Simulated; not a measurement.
Computed with DFT PBE, scalar-relativistic, plane waves, PAW. Settings: cutoff 420 eV, Γ-centred meshes spaced at most about 0.3 Å⁻¹, and about 0.25 Å⁻¹ or finer for metals (2π included), Gaussian smearing. No spin polarisation.

Temperature and zero-point effects are left out.

Two relaxed structures of Sn3Se2:

A.

Space group Cm (No. 8). a = 31.514 Å, b = 4.262 Å, c = 4.273 Å, α = 90.00°, β = 96.76°, γ = 90.00°
```
atom  site  symmetry       x       y       z
  Sn    2a         m  0.5014  0.5000  0.5938
  Sn    2a         m  0.8034  0.0000  0.4075
  Sn    2a         m  0.9041  0.5000  0.0043
  Sn    2a         m  0.5988  0.0000  0.2107
  Sn    2a         m  0.6967  0.0000  0.3153
  Sn    2a         m  0.7132  0.5000  0.8304
  Se    2a         m  0.8959  0.0000  0.4856
  Se    2a         m  0.5921  0.5000  0.6686
  Se    2a         m  0.9956  0.5000  0.0807
  Se    2a         m  0.8019  0.5000  0.9032
```

B.

Space group P4/nmm:1 (No. 129). a = 4.282 Å, b = 4.282 Å, c = 15.564 Å, α = 90.00°, β = 90.00°, γ = 90.00°
| atom | site | symmetry | x | y | z |
| --- | --- | --- | --- | --- | --- |
| Sn | 2c | 4mm | 0.0000 | 0.5000 | 0.3940 |
| Sn | 2c | 4mm | 0.0000 | 0.5000 | 0.7933 |
| Sn | 2a | -4m2 | 0.5000 | 0.5000 | 0.0000 |
| Se | 2c | 4mm | 0.0000 | 0.5000 | 0.6112 |
| Se | 2c | 4mm | 0.0000 | 0.5000 | 0.2136 |

**Question.** Which form is favoured at zero pressure, and by what margin per atom?

**Answer.** A is lower, by 53 meV/atom. A has space group Cm (No. 8), 28.5 Å³/atom and no gap on its mesh; B has space group P4/nmm (No. 129), 28.5 Å³/atom and no gap. Counting Se atoms around Sn (those within 1.25 times the shortest such distance or 1.15 times the sum of covalent radii, 1.27 where that leaves under three; the shortest distance is added where it exceeds 1.18 times the sum of covalent radii; a slash parts the counts of unlike sites), A has Sn 1/5/6/8 from 4.3 Å and B has Sn 4 from 4.0 Å/5/5+1. In A, Sn on its first site is surrounded by 5 Se at 2.84–3.05 Å and 1 Se at 3.30 Å; Sn on its second site is surrounded by 5 Se at 2.90–3.03 Å and 1 Sn at 3.34 Å; around Se on its first site lie 5 Sn at 2.90–3.06 Å and 1 Sn at 3.30 Å; 7 more sites not described. In B, around Sn on a site of symmetry 4mm lie 1 Se at 2.81 Å, 4 Se at 3.03 Å and 1 Se at 3.38 Å; around Sn on a second site of symmetry 4mm lie 1 Se at 2.83 Å and 4 Se at 3.03 Å; Se on its first site has 1 Sn at 2.83 Å, 4 Sn at 3.03 Å and 1 Sn at 3.38 Å; 2 more sites not described. Origin: A, invented, then shaken at random and relaxed again; B, invented.

No dispersion correction is applied, so the spacing and binding between layers, chains or molecules are poorly described (P4/nmm), and this can change margins and order among such cells. Cells relaxed within their symmetry can be saddle points.
